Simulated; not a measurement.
## Is this TaAg₂ structure a true minimum?

The calculation used DFT PBE, scalar-relativistic, plane waves, PAW. Cutoff 420 eV; k points 12×12×16 on the computed 3-atom cell (Γ-centred); Gaussian smearing, width 0.10 eV; no spin polarisation.

The cell below (3 atoms, P6/mmm (No. 191)) is relaxed within its symmetry. It is a trial structure, and others of TaAg₂ can lie lower.

```xyz
3
Lattice="4.7054 0.0000 0.0000 -2.3527 4.0750 0.0000 0.0000 0.0000 2.7274" Properties=species:S:1:pos:R:3 pbc="T T T"
Ta    0.0000    0.0000    0.0000
Ag    0.0000    2.7167    1.3637
Ag    2.3527    1.3583    1.3637
```

For the test a repeat of it with 6 atoms was strained at random by about 1.5 %, the atoms were moved at random (σ = 0.10 Å), and all was relaxed without symmetry on a coarse k mesh with 0.1 eV smearing.

The k mesh leaves about 4 meV/atom of noise in metals. Spin–orbit coupling is left out.

Task: Is the structure stable against such a distortion?

Result: It returns to P6/mmm (No. 191), within 1 meV/atom of the start's energy. So it is a local minimum, stable against the distortions that fit this cell and this draw; softer or longer ones aren't excluded.

Cost: 3 runs of about 5.4 core-minutes in all, on Arm Neoverse V1 (shared hosts).